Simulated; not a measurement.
Theory: DFT PBE, scalar-relativistic, plane waves, PAW. Cutoff 420 eV, Γ-centred meshes of about 0.25 Å⁻¹ or finer for metals and 0.3 Å⁻¹ for insulators (2π included), Gaussian smearing. No spin polarisation.

This relaxed Zn₄O cell comes from a structure search over trial cells.

```cif
data_structure
_symmetry_space_group_name_H-M 'P3m1'
_symmetry_Int_Tables_number 156
_cell_length_a 3.0397
_cell_length_b 3.0397
_cell_length_c 9.0371
_cell_angle_alpha 90.000
_cell_angle_beta 90.000
_cell_angle_gamma 120.000
_cell_volume 72.31
loop_
_atom_site_label
_atom_site_type_symbol
_atom_site_symmetry_multiplicity
_atom_site_Wyckoff_symbol
_atom_site_fract_x
_atom_site_fract_y
_atom_site_fract_z
_atom_site_occupancy
Zn1 Zn 1 a 0.00000 0.00000 0.01879 1
Zn2 Zn 1 b 0.33333 0.66667 0.69995 1
Zn3 Zn 1 c 0.66667 0.33333 0.46340 1
Zn4 Zn 1 b 0.33333 0.66667 0.23631 1
O1 O 1 a 0.00000 0.00000 0.80607 1
```

Task: Is it a true minimum?

Result: As far as tested, yes. The phonons on a 3×3×1 q mesh of the computed 5-atom cell show no imaginary mode. (Phonon run: 12×12×4 k mesh, Gaussian smearing of 0.10 eV.) After random moves of the atoms it relaxes back. The optical modes at Γ run from 60 to 493 cm⁻¹. Zn on its first site has 1 O at 1.92 Å, 3 Zn at 2.64 Å and 6 Zn at 3.04 Å; Zn on its second site is surrounded by 3 O at 2.00 Å, 3 Zn at 2.77 Å and 6 Zn at 3.04 Å; Zn on its third site is surrounded by 6 Zn at 2.70–2.77 Å and 6 Zn at 3.04 Å; O is surrounded by 4 Zn at 1.92–2.00 Å; 1 more site not described.

Phonons of metals hang on the k mesh and the smearing.

Wall-clock times, where recorded: PBE cell relaxation (5 atoms), 72 s on one thread; PBE phonon run, 8.4 min on 3 threads. They ran on Intel Xeon 6975P-C (Granite Rapids). Launch command of the longer: `dft run input.yaml --threads 3 --pin off --max-ram 7680MiB --backend cpu --events-out ev --progress --plain --runs-dir out`. Each time covers all that its run computed. The hosts were shared with other jobs. The program was a development build.
